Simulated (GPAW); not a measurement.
Crystal: CoO.

```
CELL_PARAMETERS angstrom
2.82845 0.00000 0.00000
-1.41423 2.44951 0.00000
0.00000 0.00000 2.72172
ATOMIC_POSITIONS crystal
Co 0.00000 0.00000 0.50000
O 0.66667 0.33333 0.00000
```

The cell was built by a generator and needn't be a form met in nature.

* Program: GPAW 26.7.0
* Task: relaxation of cell and atoms
* Functional: RPBE
* Potentials or basis: the program's PAW data sets (release 1.2.1) made for this functional
* Cutoff: 800 eV
* Basis: pw
* k mesh: 8 × 8 × 7
* Occupations: fermi-dirac, width 0.05 eV
* Spin: collinear spin, ferromagnetic start
* Starting moments: [2.0, 0.0] μB

At the start: pressure 6.8 GPa; volume 9.43 Å³/atom.

Q: Where does the relaxation end?

A: Over 7 steps the energy falls by 7.7 meV/atom and the volume is 9.79 Å³/atom (+3.9 %); space group P-6m2 (No. 187, to 0.05 Å); moment 3.00 μB per cell.

The path:
```tsv
step	energy change (eV)	largest force (eV/Å)	pressure (GPa)	volume (Å³)
1	0.0000	0.0000	6.81	18.86
2	-0.0063	0.0000	5.08	19.02
3	-0.0151	0.0000	0.27	19.52
4	-0.0152	0.0000	0.03	19.55
5	-0.0153	0.0000	-0.09	19.57
6	-0.0154	0.0000	-0.22	19.59
7	-0.0154	0.0000	-0.18	19.59
```

Final structure:
```
Co O
1.0
     2.86744    0.00000    0.00000
    -1.43372    2.48327    0.00000
     0.00000    0.00000    2.75110
Co O
1 1
Direct
  0.00000 0.00000 0.50000
  0.66667 0.33333 0.00000
```

Caveat: each step starts from the last one's moments, so a moment once lost doesn't come back; the real-space grid changes only in steps as the cell moves; a cell with one magnetic atom can't hold antiferromagnetic order, which such compounds often take.

Cost: the RPBE cell relaxation behind this (2 atoms in its input) took 2.9 min of wall time on one thread of Arm Neoverse V1. The host was shared, so the time is rough.
